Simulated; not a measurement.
input.yaml

```yaml
crystal:
  lattice:
    - [4.5147591733, 0.0, 0.0]
    - [0.0, 4.5147591733, 0.0]
    - [0.0, 0.0, 4.5147591733]
  atoms:
    - { symbol: Fe, position: [0.0, 1.0, 0.0], spin: 2.121 }
    - { symbol: Fe, position: [0.5, 0.5, 0.5], spin: 2.121 }
    - { symbol: Fe, position: [0.25, 1.0, 0.5], spin: 2.203 }
    - { symbol: Fe, position: [0.75, 1.0, 0.5], spin: 2.203 }
    - { symbol: Fe, position: [0.5, 0.25, 0.0], spin: 2.203 }
    - { symbol: Fe, position: [0.5, 0.75, 1.0], spin: 2.203 }
    - { symbol: Fe, position: [1.0, 0.5, 0.25], spin: 2.203 }
    - { symbol: Fe, position: [1.0, 0.5, 0.75], spin: 2.203 }
hamiltonian:
  xc: pbe
  pseudopotentials:
    kind: paw
    paw:
      Fe: "pseudopotentials/Fe.paw"
basis:
  ecutwfc: 420
  fft_grid_basis: typed
kpoints:
  mp_grid: { grid: [8, 8, 8], shift: [0, 0, 0] }
magnetization:
  spin_polarized: true
scf:
  occupations: { method: fermi_dirac, width: 0.05 }
```

Output

```
Engine: dft, x86_64-unknown-linux-gnu
Pseudopotentials: kind: paw
Pseudopotential: Fe, paw, valence charge 16, recommended cutoff 420 eV (normal) 
Functional definition: PBE
  parameter kappa = 0.804
  parameter beta = 0.06672455060314922
  exchange = pbe_x(kappa = kappa, mu = beta*pi^2/3)
  correlation = pbe_c(beta = beta)
Crystal: 8 atoms, lattice volume = 92.025 Å³
Basis set: ecut = 420 eV, 1791 PW (Γ)
Bands: 88, of which v1, the nominal top of the filled ones, is band 64 counted from 1 (63 counted from 0)
Symmetry: 48 space group operations
Space group: Pm-3n (ITA 223), of the structure as read, at distance tolerance 4.5e-5 Å
Magnetic group: BNS 223.104 (UNI 1606), of the structure as read, at distance tolerance 4.5e-5 Å
k-points: 35 of 512
Non-local potential: Fe, projectors of the file, l = 0: 3, l = 1: 2, l = 2: 3, l = 3: 1
PAW form: soft (Blöchl's): semilocal exchange-correlation on the pseudo side does not see the compensation charge
PAW one-centre angular grid: Fe, 590 points (default); XC on 64 Gauss nodes
Initial density: superposition of atomic densities (chi_scale 0.1, normalization cell)
Starting moments: Σ|m| = 17.46 μB on 8 of 8 sites
Initial wavefunctions: pseudopotential atomic-orbital guess
Functional: x = pbe(κ = 0.804, μ = 0.2195149727645171), c = pbe(β = 0.06672455060314922)
SCF iter   1: F=—  HF=-35842.718199 eV  |F-HF|=—  |Δ(HF+E_count)|=         —  Δρ=8.13e-2 (↑5.85e-2 ↓8.13e-2)  dr2=1.05e1  dr2_m=5.54e-1  M=15.659 μB ∫|m|=15.938 μB  β_m=0.30  ethr=3.10e-3  ⟨swp⟩=4.7  Hψ=18402  notcnv=0  defer=172
Mixer restart at iter 1: flushing history
spin=Collinear: Kerker preconditioning applied to the charge; magnetization (m = ρ↑ − ρ↓) channel mixes plain (no charge-response kernel on spin).
SCF iter   2: F=—  HF=-35839.123013 eV  |F-HF|=—  |Δ(HF+E_count)|=    3.60e0  Δρ=4.83e-2 (↑1.50e-2 ↓4.83e-2)  dr2=1.26e0  dr2_m=6.88e-1  M=16.390 μB ∫|m|=16.833 μB  β_m=0.39  ethr=3.10e-3  ⟨swp⟩=2.5  Hψ=10148  notcnv=0  defer=568
SCF iter   3: F=—  HF=-35840.982716 eV  |F-HF|=—  |Δ(HF+E_count)|=    1.86e0  Δρ=3.02e-2 (↑3.02e-2 ↓2.60e-2)  dr2=7.35e-2  dr2_m=6.33e-1  M=17.109 μB ∫|m|=17.737 μB  β_m=0.69  ethr=9.87e-4  ⟨swp⟩=2.1  Hψ=8018  notcnv=0  defer=584
SCF iter   4: F=—  HF=-35843.111453 eV  |F-HF|=—  |Δ(HF+E_count)|=    2.13e0  Δρ=2.32e-2 (↑2.32e-2 ↓4.02e-3)  dr2=3.67e-1  dr2_m=1.03e-1  M=17.707 μB ∫|m|=18.579 μB  β_m=0.76  ethr=5.74e-5  ⟨swp⟩=3.1  Hψ=12500  notcnv=0  defer=604
SCF iter   5: F=—  HF=-35843.174609 eV  |F-HF|=—  |Δ(HF+E_count)|=   6.32e-2  Δρ=4.93e-3 (↑4.93e-3 ↓4.20e-3)  dr2=6.79e-3  dr2_m=1.55e-2  M=17.332 μB ∫|m|=18.281 μB  β_m=0.84  ethr=5.74e-5  ⟨swp⟩=2.7  Hψ=12757  notcnv=0  defer=601
SCF iter   6: F=—  HF=-35843.176980 eV  |F-HF|=—  |Δ(HF+E_count)|=   2.37e-3  Δρ=2.39e-3 (↑1.53e-3 ↓2.39e-3)  dr2=7.66e-3  dr2_m=1.24e-3  M=17.315 μB ∫|m|=18.275 μB  β_m=0.92  ethr=5.31e-6  ⟨swp⟩=2.0  Hψ=11019  notcnv=0  defer=618
SCF iter   7: F=—  HF=-35843.179094 eV  |F-HF|=—  |Δ(HF+E_count)|=   2.11e-3  Δρ=3.08e-3 (↑3.08e-3 ↓9.89e-4)  dr2=8.30e-3  dr2_m=1.64e-3  M=17.258 μB ∫|m|=18.225 μB  β_m=0.83  ethr=5.31e-6  ⟨swp⟩=2.5  Hψ=10482  notcnv=0  defer=597
SCF iter   8: F=—  HF=-35843.177710 eV  |F-HF|=—  |Δ(HF+E_count)|=   1.38e-3  Δρ=3.36e-4 (↑3.36e-4 ↓2.11e-4)  dr2=3.12e-5  dr2_m=5.88e-5  M=17.211 μB ∫|m|=18.184 μB  β_m=0.91  ethr=5.31e-6  ⟨swp⟩=2.0  Hψ=9187  notcnv=0  defer=597
SCF iter   9: F=—  HF=-35843.177699 eV  |F-HF|=—  |Δ(HF+E_count)|=   1.11e-5  Δρ=1.33e-4 (↑1.33e-4 ↓3.95e-5)  dr2=1.39e-5  dr2_m=2.48e-6  M=17.210 μB ∫|m|=18.183 μB  β_m=0.96  ethr=2.44e-8  ⟨swp⟩=2.0  Hψ=10664  notcnv=0  defer=598
SCF iter  10: F=—  HF=-35843.177701 eV  |F-HF|=—  |Δ(HF+E_count)|=   2.18e-6  Δρ=2.80e-5 (↑1.30e-5 ↓2.80e-5)  dr2=8.55e-7  dr2_m=1.57e-7  M=17.212 μB ∫|m|=18.185 μB  β_m=0.98  ethr=1.09e-8  ⟨swp⟩=2.0  Hψ=8211  notcnv=0  defer=597
SCF iter  11: F=—  HF=-35843.177702 eV  |F-HF|=—  |Δ(HF+E_count)|=   1.70e-7  Δρ=7.03e-6 (↑7.03e-6 ↓6.14e-6)  dr2=6.51e-8  dr2_m=7.97e-9  M=17.212 μB ∫|m|=18.185 μB  β_m=0.99  ethr=6.68e-10  ⟨swp⟩=2.0  Hψ=9280  notcnv=0  defer=597
SCF iter  12: F=—  HF=-35843.177702 eV  |F-HF|=—  |Δ(HF+E_count)|=   1.08e-8  Δρ=5.89e-6 (↑5.89e-6 ↓5.56e-6)  dr2=1.04e-7  dr2_m=1.53e-10  M=17.212 μB ∫|m|=18.185 μB  β_m=0.99  ethr=5.09e-11  ⟨swp⟩=2.0  Hψ=7860  notcnv=0  defer=597
SCF iter  13: F=—  HF=-35843.177702 eV  |F-HF|=—  |Δ(HF+E_count)|=   2.18e-9  Δρ=2.23e-6 (↑2.23e-6 ↓1.27e-6)  dr2=8.05e-9  dr2_m=6.52e-10  M=17.212 μB ∫|m|=18.185 μB  β_m=0.90  ethr=5.09e-11  ⟨swp⟩=2.1  Hψ=7923  notcnv=0  defer=597
SCF iter  14: F=-35843.177702 eV  HF=-35843.177702 eV  |F-HF|=2.40e-8  |Δ(HF+E_count)|=  1.16e-10  Δρ=3.27e-6 (↑1.73e-6 ↓3.27e-6)  dr2=2.51e-8  dr2_m=5.43e-10  M=17.212 μB ∫|m|=18.185 μB  ethr=6.29e-12  ⟨swp⟩=1.0  Hψ=14570  notcnv=0
SCF 1 converged in 14 iterations: F = -35843.177702 eV  dr2 = 2.51e-8
SCF converged after 14 iterations
Magnetization: 17.2125 μB (72.6062 up, 55.3938 down)
Absolute magnetization: 18.1867 μB (∫|ρ↑−ρ↓|, with the PAW one-centre terms)
Spin contamination: 0.2829 ħ² per cell (⟨S²⟩ above its minimum at these occupations)
Per-site moments (μB) at R_I (Å): [(2.12696577185294, 1.0410786801462664), (2.1269657718529418, 1.0410786801462664), (2.1987806691039515, 0.9311690794931249), (2.1987806691039515, 0.9311690794931249), (2.1987806691039546, 0.9311690794931249), (2.1987806691039538, 0.9311690794931249), (2.198780669103954, 0.9311690794931249), (2.1987806691039538, 0.9311690794931249)]
Free energy (F): -35843.177702 eV
Harris-Foulkes:  -35843.177702 eV  (|F-HF|=2.40e-8)
Internal energy: -35843.106080 eV  (E = F + TS)
E sigma→0 (E₀):  -35843.141891 eV
Entropy (-TS):   -0.071622 eV (-8.953 meV/atom)
Fermi energy:    18.230967 eV
--- Per-component energies (eV) ---
  E_band       = -1724.230351
  E_kinetic    = 2805.367442
  E_local      = -16727.693073  (includes V_loc(G=0)·N_el)
  E_nonlocal   = 1749.024808
  E_hartree    = 7027.895562
  E_xc         = -942.841942
  E_vxc        = -1214.082249  (∫ρ·V_xc dr)
  E_paw        = -10931.388274  (= ΣΔE_a)
  E_vpaw       = -2392.647167  (= ΣTr[D̂ρ^β])
  E_aug_tail   = 0.007043  (compensation charges beyond the density's cutoff)
  E_ewald      = -18823.477646
  E_smearing   = -0.071622  (= −TS)
  E_closure    = -0.000000  (closes the sum)
  Σ components = -35843.177702   (vs F -35843.177702, Δ=0.00e0)
```

Run time: the run behind this (8 atoms in its input) took 44 s of wall time on 2 threads (processor not recorded). The program was a development build.
